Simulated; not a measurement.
Two states of NiF2

```xyz
6
Lattice="4.6000 0.0000 0.0000 0.0000 4.6000 0.0000 0.0000 0.0000 3.0238" Properties=species:S:1:pos:R:3 pbc="T T T"
Ni    0.0000    0.0000    0.0000
Ni    2.3000    2.3000    1.5119
F     1.3984    1.3984    0.0000
F     3.2016    3.2016    0.0000
F     3.6984    0.9016    1.5119
F     0.9016    3.6984    1.5119
```

Method: PBE, with U_eff = 5.02 eV on Ni d (all-electron-ortho-atomic projectors); PAW, plane waves to 420 eV, 5×5×8 Γ-centred mesh, gaussian occupations (width 0.0356 eV), atoms fixed.

State A: Ni1 up, Ni2 up (collinear spin). State B: Ni1 up, Ni2 down (collinear spin).

Q: Compare the two self-consistent states.

A: State B is lower by 9.1 meV an atom at zero smearing.

| state | free energy (meV/atom) | largest moment in a small sphere (μB) | net moment (μB/cell) | gap on mesh (eV) | pressure (GPa) | largest force (eV/Å) |
| --- | --- | --- | --- | --- | --- | --- |
| A | 9.1 | 1.74 | 4.00 | 3.98 | 13.7 | 0.20 |
| B | 0.0 | 1.72 | 0.00 | 4.59 | 13.3 | 0.23 |

Origin: a known structure type with other elements, at an estimated volume, so it need not be a known compound. Caveats: atoms or cell far from equilibrium; gaps of Fe, Co and Ni magnets come out low on these datasets; an odd or shifted mesh can miss the band edges, so this level's true gap may be smaller.

Of two timed runs behind this (inputs of 6 atoms), the shorter needed 57 s of wall time and the longer 71 s, on one thread (processor not recorded). The program was a development build.
